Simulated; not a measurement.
# TiO2: the cost of one run

Method: DFT PBE+D3(BJ), scalar-relativistic, plane waves, PAW.

## 1. Starting point

It takes space group Pmma (No. 51, orthorhombic). Conventional cell: a = 6.497 Å, b = 2.959 Å, c = 28.279 Å, α = 90.00°, β = 90.00°, γ = 90.00°. Around O (site symmetry mm2) lie 2 Ti at 1.95 Å. Ti (site symmetry mm2) has 5 O at 1.95 to 1.98 Å as nearest neighbours. Ti (site symmetry mm2) has 6 O at 1.95 to 1.98 Å as nearest neighbours. O (site symmetry m) is surrounded by 3 Ti at 1.95 to 1.98 Å. O (site symmetry mm2) has 3 Ti at 1.95 to 1.98 Å as nearest neighbours. Only part of the 10 independent sites is listed.

Coordinates:

```cif
data_structure
_symmetry_space_group_name_H-M 'Pmma'
_symmetry_Int_Tables_number 51
_cell_length_a 6.4969
_cell_length_b 2.9590
_cell_length_c 28.2791
_cell_angle_alpha 90.000
_cell_angle_beta 90.000
_cell_angle_gamma 90.000
_cell_volume 543.65
loop_
_atom_site_label
_atom_site_type_symbol
_atom_site_symmetry_multiplicity
_atom_site_Wyckoff_symbol
_atom_site_fract_x
_atom_site_fract_y
_atom_site_fract_z
_atom_site_occupancy
O1 O 2 e 0.75000 0.00000 0.28289 1
Ti1 Ti 2 e 0.25000 0.00000 0.32769 1
Ti2 Ti 2 f 0.75000 0.50000 0.32769 1
O2 O 4 j 0.44500 0.50000 0.32769 1
O3 O 2 e 0.75000 0.00000 0.37249 1
O4 O 2 e 0.25000 0.00000 0.39776 1
Ti3 Ti 2 f 0.25000 0.50000 0.44256 1
O5 O 4 j 0.94500 0.50000 0.44256 1
Ti4 Ti 2 e 0.75000 0.00000 0.44256 1
O6 O 2 e 0.25000 0.00000 0.48736 1
```

## 2. Relaxing the atoms: Ti32O64 slab, no spin

input.yaml

```yaml
crystal:
  lattice:
    - [11.836, 0.0, 0.0]
    - [0.0, 6.4968971055, 0.0]
    - [0.0, 0.0, 28.2791355295]
  atoms:
    - { symbol: O, position: [0.0, 0.5, 0.282894079] }
    - { symbol: Ti, position: [0.0, 0.0, 0.3276937135] }
    - { symbol: Ti, position: [0.125, 0.5, 0.3276937135] }
    - { symbol: O, position: [0.125, 0.195, 0.3276937135] }
    - { symbol: O, position: [0.125, 0.805, 0.3276937135] }
    - { symbol: O, position: [0.0, 0.5, 0.372493348] }
    - { symbol: O, position: [0.0, 1.0, 0.3977649367] }
    - { symbol: Ti, position: [0.125, 1.0, 0.4425645712] }
    - { symbol: O, position: [0.125, 0.695, 0.4425645712] }
    - { symbol: O, position: [0.125, 0.305, 0.4425645712] }
    - { symbol: Ti, position: [0.0, 0.5, 0.4425645712] }
    - { symbol: O, position: [0.0, 1.0, 0.4873642057] }
    - { symbol: O, position: [0.0, 0.5, 0.5126357943] }
    - { symbol: Ti, position: [0.0, 0.0, 0.5574354288] }
    - { symbol: Ti, position: [0.125, 0.5, 0.5574354288] }
    - { symbol: O, position: [0.125, 0.195, 0.5574354288] }
    - { symbol: O, position: [0.125, 0.805, 0.5574354288] }
    - { symbol: O, position: [0.0, 0.5, 0.6022350633] }
    - { symbol: O, position: [0.0, 1.0, 0.627506652] }
    - { symbol: Ti, position: [0.125, 1.0, 0.6723062865] }
    - { symbol: O, position: [0.125, 0.695, 0.6723062865] }
    - { symbol: O, position: [0.125, 0.305, 0.6723062865] }
    - { symbol: Ti, position: [0.0, 0.5, 0.6723062865] }
    - { symbol: O, position: [0.0, 1.0, 0.717105921] }
    - { symbol: O, position: [0.25, 0.5, 0.282894079] }
    - { symbol: Ti, position: [0.25, 0.0, 0.3276937135] }
    - { symbol: Ti, position: [0.375, 0.5, 0.3276937135] }
    - { symbol: O, position: [0.375, 0.195, 0.3276937135] }
    - { symbol: O, position: [0.375, 0.805, 0.3276937135] }
    - { symbol: O, position: [0.25, 0.5, 0.372493348] }
    - { symbol: O, position: [0.25, 1.0, 0.3977649367] }
    - { symbol: Ti, position: [0.375, 1.0, 0.4425645712] }
    - { symbol: O, position: [0.375, 0.695, 0.4425645712] }
    - { symbol: O, position: [0.375, 0.305, 0.4425645712] }
    - { symbol: Ti, position: [0.25, 0.5, 0.4425645712] }
    - { symbol: O, position: [0.25, 1.0, 0.4873642057] }
    - { symbol: O, position: [0.25, 0.5, 0.5126357943] }
    - { symbol: Ti, position: [0.25, 0.0, 0.5574354288] }
    - { symbol: Ti, position: [0.375, 0.5, 0.5574354288] }
    - { symbol: O, position: [0.375, 0.195, 0.5574354288] }
    - { symbol: O, position: [0.375, 0.805, 0.5574354288] }
    - { symbol: O, position: [0.25, 0.5, 0.6022350633] }
    - { symbol: O, position: [0.25, 1.0, 0.627506652] }
    - { symbol: Ti, position: [0.375, 1.0, 0.6723062865] }
    - { symbol: O, position: [0.375, 0.695, 0.6723062865] }
    - { symbol: O, position: [0.375, 0.305, 0.6723062865] }
    - { symbol: Ti, position: [0.25, 0.5, 0.6723062865] }
    - { symbol: O, position: [0.25, 1.0, 0.717105921] }
    - { symbol: O, position: [0.5, 0.5, 0.282894079] }
    - { symbol: Ti, position: [0.5, 0.0, 0.3276937135] }
    - { symbol: Ti, position: [0.625, 0.5, 0.3276937135] }
    - { symbol: O, position: [0.625, 0.195, 0.3276937135] }
    - { symbol: O, position: [0.625, 0.805, 0.3276937135] }
    - { symbol: O, position: [0.5, 0.5, 0.372493348] }
    - { symbol: O, position: [0.5, 1.0, 0.3977649367] }
    - { symbol: Ti, position: [0.625, 1.0, 0.4425645712] }
    - { symbol: O, position: [0.625, 0.695, 0.4425645712] }
    - { symbol: O, position: [0.625, 0.305, 0.4425645712] }
    - { symbol: Ti, position: [0.5, 0.5, 0.4425645712] }
    - { symbol: O, position: [0.5, 1.0, 0.4873642057] }
    - { symbol: O, position: [0.5, 0.5, 0.5126357943] }
    - { symbol: Ti, position: [0.5, 0.0, 0.5574354288] }
    - { symbol: Ti, position: [0.625, 0.5, 0.5574354288] }
    - { symbol: O, position: [0.625, 0.195, 0.5574354288] }
    - { symbol: O, position: [0.625, 0.805, 0.5574354288] }
    - { symbol: O, position: [0.5, 0.5, 0.6022350633] }
    - { symbol: O, position: [0.5, 1.0, 0.627506652] }
    - { symbol: Ti, position: [0.625, 1.0, 0.6723062865] }
    - { symbol: O, position: [0.625, 0.695, 0.6723062865] }
    - { symbol: O, position: [0.625, 0.305, 0.6723062865] }
    - { symbol: Ti, position: [0.5, 0.5, 0.6723062865] }
    - { symbol: O, position: [0.5, 1.0, 0.717105921] }
    - { symbol: O, position: [0.75, 0.5, 0.282894079] }
    - { symbol: Ti, position: [0.75, 0.0, 0.3276937135] }
    - { symbol: Ti, position: [0.875, 0.5, 0.3276937135] }
    - { symbol: O, position: [0.875, 0.195, 0.3276937135] }
    - { symbol: O, position: [0.875, 0.805, 0.3276937135] }
    - { symbol: O, position: [0.75, 0.5, 0.372493348] }
    - { symbol: O, position: [0.75, 1.0, 0.3977649367] }
    - { symbol: Ti, position: [0.875, 1.0, 0.4425645712] }
    - { symbol: O, position: [0.875, 0.695, 0.4425645712] }
    - { symbol: O, position: [0.875, 0.305, 0.4425645712] }
    - { symbol: Ti, position: [0.75, 0.5, 0.4425645712] }
    - { symbol: O, position: [0.75, 1.0, 0.4873642057] }
    - { symbol: O, position: [0.75, 0.5, 0.5126357943] }
    - { symbol: Ti, position: [0.75, 0.0, 0.5574354288] }
    - { symbol: Ti, position: [0.875, 0.5, 0.5574354288] }
    - { symbol: O, position: [0.875, 0.195, 0.5574354288] }
    - { symbol: O, position: [0.875, 0.805, 0.5574354288] }
    - { symbol: O, position: [0.75, 0.5, 0.6022350633] }
    - { symbol: O, position: [0.75, 1.0, 0.627506652] }
    - { symbol: Ti, position: [0.875, 1.0, 0.6723062865] }
    - { symbol: O, position: [0.875, 0.695, 0.6723062865] }
    - { symbol: O, position: [0.875, 0.305, 0.6723062865] }
    - { symbol: Ti, position: [0.75, 0.5, 0.6723062865] }
    - { symbol: O, position: [0.75, 1.0, 0.717105921] }
scf:
  occupations: { method: gaussian, width: 0.02 }
output:
  forces: true
  write_density: true
  write_potential: true
  elf: true
  volumetric_format: npy
hamiltonian:
  xc: pbe
  dispersion: d3bj
kpoints:
  mp_grid: { grid: [2, 2, 1] }
efield:
  axis: 3
  dipole_correction: true
relax:
  f_tol: 0.01
  max_steps: 80
  constraints:
    - { sites: [0, 1, 2, 3, 4, 5, 6, 7, 8, 9, 10, 24, 25, 26, 27, 28, 29, 30, 31, 32, 33, 34, 48, 49, 50, 51, 52, 53, 54, 55, 56, 57, 58, 72, 73, 74, 75, 76, 77, 78, 79, 80, 81, 82] }
```

The run is started by

```sh
$ dft run input.yaml --threads 8 --pin off --max-ram 15360MiB --backend cpu --events-out ev --progress --plain --runs-dir out
```

What time and memory should one allow on 8 threads of AMD EPYC 7R43 (Zen 3), shared host?

About 6.5 min, with a peak of 11 GiB.
